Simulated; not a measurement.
ZnO in the zincblende structure, relaxed with r2SCAN, was run under altered settings. All numbers are computed, without spin polarisation but where a row says otherwise.

```xyz
2
Lattice="0.0000 2.2764 2.2764 2.2764 0.0000 2.2764 2.2764 2.2764 0.0000" Properties=species:S:1:pos:R:3 pbc="T T T"
Zn    0.0000    0.0000    0.0000
O     1.1382    1.1382    1.1382
```

The base run's other keys:
```yaml
kpoints:
  mp_grid: { grid: [4, 4, 4] }
hamiltonian:
  xc: hse06
scf:
  occupations: { method: fixed }
  n_extra_bands: 4
```

It takes 14 iterations with 459 plane waves at 420 eV and 8 k points, and leaves a mean stress of +1.76 GPa. The gap over this mesh is 2.426 eV.

Outcomes, with energy and stress as changes against the base:

| setting | outcome | ΔF (meV/atom) | Δ mean stress (GPa) | gap on the mesh (eV) | iterations |
| --- | --- | --- | --- | --- | --- |
| hamiltonian.xc: cam_b3lyp | converged | – | -0.6 | 5.585 | 15 |
| PBE hybrid, exx coeff 0.75, unscreened | converged | – | -7.8 | 8.379 | 17 |
| scf.exx.max_outer_iter: 2 | converged | 0.0 | 0.0 | 2.425 | 17 |
| hamiltonian.xc: pbe0 | converged | – | -0.2 | 3.144 | 14 |
| hamiltonian.dispersion: d4 | converged | -219 | -3.2 | 2.426 | 14 |
| scf.occupations: cold 0.2 | converged | 0.0 | 0.0 | 2.425 | 14 |

A dash marks a value that wasn't obtained or can't be compared. Stress is positive in compression.

- hamiltonian.xc: cam_b3lyp. The mean stress moves by -0.6 GPa and the gap on the mesh by +3.159 eV (to 5.585). It's another functional on the same cell, so totals aren't comparable.
- PBE hybrid, exx coeff 0.75, unscreened. That is 75 % exact exchange, at all ranges, against HSE06's 25 % screened at 0.208 1/Å. The mean stress moves by -7.8 GPa and the gap on the mesh by +5.954 eV (to 8.379). Totals of different functionals aren't comparable.
- hamiltonian.xc: pbe0. The mean stress moves by -0.2 GPa and the gap on the mesh by +0.719 eV (to 3.144). It's another functional on the same cell, so totals aren't comparable.
- hamiltonian.dispersion: d4. The free energy moves by -219 meV an atom, the mean stress by -3.2 GPa and the gap on the mesh by 0.000 eV (to 2.426). A pairwise correction adds to energy, forces and stress and leaves the bands alone.

Within 1 meV an atom, 0.1 GPa and 0.005 eV of the base stay: scf.exx.max_outer_iter: 2; scf.occupations: cold 0.2.

The program warns that its thresholds are loose for a hybrid's stress.

The meshes of the hybrids are coarse, so their gaps aren't converged to the digits shown.

Cost: 7 timed runs behind this (inputs of 2 atoms) took 4.6 to 5.6 s of wall time each (median 4.9 s), on 4 threads (processor not recorded). For example: HSE06 single point, 4.9 s. Launch command: `dft run input.yaml --threads 4 --pin off --max-ram 3686MiB --backend cpu --events-out ev --progress --plain --runs-dir out`. The program was a development build.
